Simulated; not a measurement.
The numbers come from plane-wave PAW DFT: revPBE, no spin polarisation, 420 eV, 3×4×4 (shifted by 0.5, 0.5, 0 steps) k points, methfessel-paxton occupations (width 0.0225 eV). Nothing was relaxed.

Computed maps in the lattice plane spanned by b (left to right, 5.06 Å, 15 points from zero) and c (bottom to top, 4.86 Å, 15 points from zero), 90° apart, at height 0.748 along a. The fields are smooth PAW ones with compensation charges, not the true ones near nuclei.

Valence density. Digits on a logarithmic scale: 0 up to 0.03 e/Å³, each further digit a factor of 1.6, 9 from 1.3 e/Å³ up:
```
136899754999300
247999964464100
247999964210000
247999864221000
135799754442100
235676667765311
245543689997421
345533799998522
345654799998522
245655689997421
124444467775310
012333334543100
001222222332100
012343322798200
024566534999400
```

ELF. Ten even steps from '0' (0.00) to '9' (1.00):
```
147888850799000
157867870031000
157745862000000
036878740000000
014788611232000
001243125676300
011001178787500
011001387578600
011100487478500
001111378787500
000111257876300
000000024542000
000000000000000
000122100486000
014677610999100
```

Q: The cell is Li2MgSiO4. Which atoms lie within 0.2 Å of this plane, and where (fractions of b and c)?

A: O at (0.60, 0.43), O at (0.29, 0.82), Li at (0.67, 0.99), Si at (0.31, 0.49). The whole cell:
```xyz
16
Lattice="6.4953 0.0251 0.0726 0.0197 5.0573 0.0051 0.0570 0.0049 4.8588" Properties=species:S:1:pos:R:3 pbc="T T T"
O     4.7031    3.0336    2.1314
O     1.4740    2.0396    4.5204
O     1.8194    3.6049    1.5332
O     5.0984    1.4722    4.0234
Mg    0.0712    0.9517    4.8503
Mg    3.3273    4.1331    2.4957
O     6.1314    1.0939    1.8231
O     2.9234    4.0018    4.2477
O     3.6656    0.8215    2.1105
O     0.4426    4.2679    4.5629
Li    3.2751    0.9711    4.8347
Li    6.5260    4.1653    2.4474
Li    4.9277    3.4018    4.8467
Li    1.6536    1.6625    2.3764
Si    1.6298    3.4870    0.0550
Si    4.9157    1.6016    2.4608
```

Origin: a cell with some sites substituted, so it need not be a known compound. Caveats: atoms or cell far from equilibrium.

Cost: the run behind this (16 atoms in its input) needed 33 s of wall time on 2 threads (processor not recorded). The program was a development build.
